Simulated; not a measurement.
Level of theory: DFT PBE, scalar-relativistic, plane waves, PAW. Cutoff 420 eV, Γ-centred meshes of about 0.25 Å⁻¹ or finer for metals and 0.3 Å⁻¹ for insulators (2π included), Gaussian smearing. Collinear spin where magnetic atoms keep a moment.

Relaxed structures of Fe3N2, with energies over the first row. Coordination counts N atoms around Fe (those within 1.25 times the shortest such distance or 1.15 times the sum of covalent radii; a slash parts the counts of unlike sites).

```tsv
#	form	sites	V (Å³/atom)	coordination	ΔE (meV/atom)	moments
1	R32	Fe 9e; N 6c	8.7	Fe 4	0	ferromagnetic moments up to 0.3 μB
2	P4/mmm	Fe 2e, 1a; N 2f	10.3	Fe 2/4	118	ferromagnetic moments up to 1.4 μB
```

A further structure, relaxed alike (ferromagnetic moments up to 2.7 μB):

```xyz
5
Lattice="2.9277 0.0000 0.0000 -1.4639 2.5355 0.0000 0.0000 0.0000 6.2824" Properties=species:S:1:pos:R:3 pbc="T T T"
Fe    0.0000    0.0000    0.0000
Fe    0.0000    1.6903    4.2040
Fe    1.4639    0.8452    2.0784
N     0.0000    1.6903    1.3914
N     1.4639    0.8452    4.8910
```

Question: Where does it fall in the ranking, and at what energy?

Answer: It falls between rows 1 and 2, 95 meV/atom above row 1, with space group P-3m1 (No. 164) and 9.3 Å³/atom. Counting N atoms around Fe, this cell has Fe 3/6 and row 1 has Fe 4. Around Fe on a site of symmetry -3m lie 6 N at 2.19 Å; around Fe on a site of symmetry 3m lie 3 N at 1.82 Å; N has 3 Fe at 1.82 Å and 3 Fe at 2.19 Å.

Even the lowest cell shown lies +0.08 eV/atom against the elements' standard structures at this level. The k mesh leaves some 4 meV/atom of noise in the energy of each metallic cell. Another magnetic order may lie lower. Cells relaxed within their symmetry can be saddle points. Some candidate types were left out of the draw beforehand, so a known form may be missing.

Wall-clock times, where recorded: PBE cell relaxation (3 runs, 5 atoms), 4.7 to 6.2 min each on one thread; PBE phonon run, 28 min on 3 threads. They ran on Arm Neoverse V1. Launch command of the longest: `dft run input.yaml --threads 3 --pin off --max-ram 7680MiB --backend cpu --events-out ev --progress --plain --runs-dir out`. Each time covers all that its run computed. The hosts were shared, and the program was a development build.
